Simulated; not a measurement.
Theory: DFT PBE, scalar-relativistic, plane waves, PAW. Several structures of ZrNb₂N₄ were relaxed, and the powder pattern of one of them was computed from 10° to 70° in 2θ (λ = 1.5406 Å; lines under 1 % are left out).

Cu Kα1 powder pattern (kinematic, no thermal factors).
2θ (°) (relative intensity): 13.91 (41), 20.70 (23), 24.30 (18), 25.02 (50), 28.04 (29), 28.11 (100), 32.12 (15), 35.11 (67), 35.16 (99), 37.44 (16), 42.11 (45), 42.62 (8), 43.16 (7), 44.56 (4), 47.83 (5), 49.21 (5), 49.66 (46), 49.78 (27), 51.35 (10), 51.39 (35), 51.95 (3), 54.35 (9), 54.47 (3), 56.51 (10), 57.59 (9), 57.97 (7), 58.11 (7), 61.46 (5), 62.23 (5), 62.37 (26), 67.05 (3), 67.10 (35), 67.20 (21), 67.57 (4), 67.83 (14), 69.01 (2)

Question: Which structure gives it?
A.

Space group P2/m (No. 10). a = 5.263 Å, b = 3.132 Å, c = 5.498 Å, α = 90.00°, β = 107.73°, γ = 90.00°
| atom | site | symmetry | x | y | z |
| --- | --- | --- | --- | --- | --- |
| Zr | 1f | 2/m | 0.0000 | 0.5000 | 0.5000 |
| Nb | 1a | 2/m | 0.0000 | 0.0000 | 0.0000 |
| Nb | 1e | 2/m | 0.5000 | 0.5000 | 0.0000 |
| N | 2n | m | 0.7705 | 0.5000 | 0.7815 |
| N | 2m | m | 0.2520 | 0.0000 | 0.7566 |

B.

Space group Pmm2 (No. 25). a = 3.660 Å, b = 4.288 Å, c = 6.359 Å, α = 90.00°, β = 90.00°, γ = 90.00°
| atom | site | symmetry | x | y | z |
| --- | --- | --- | --- | --- | --- |
| Zr | 1a | mm2 | 0.0000 | 0.0000 | 0.6337 |
| Nb | 1c | mm2 | 0.5000 | 0.0000 | 0.1731 |
| Nb | 1d | mm2 | 0.5000 | 0.5000 | 0.8474 |
| N | 1b | mm2 | 0.0000 | 0.5000 | 0.7099 |
| N | 1d | mm2 | 0.5000 | 0.5000 | 0.1515 |
| N | 1c | mm2 | 0.5000 | 0.0000 | 0.8415 |
| N | 1a | mm2 | 0.0000 | 0.0000 | 0.3094 |

C.

Space group C2/m (No. 12). a = 11.620 Å, b = 3.142 Å, c = 5.325 Å, α = 90.00°, β = 116.43°, γ = 90.00°
```tsv
atom	site	symmetry	x	y	z
Zr	2a	2/m	0.0000	0.0000	0.0000
Nb	4i	m	0.2178	0.5000	0.7184
N	4i	m	0.3656	0.5000	0.5472
N	4i	m	0.1405	0.5000	0.0010
```

Answer: B. Its strongest line, at 2θ = 28.11°, has d = λ/(2 sin θ) = 3.172 Å and is the (1 0 1) reflection of the conventional Pmm2 cell with a = 3.660 Å, b = 4.288 Å, c = 6.359 Å. The others have their strongest lines at 40.4° (A); 33.1° (C).

The cells needn't be stable.
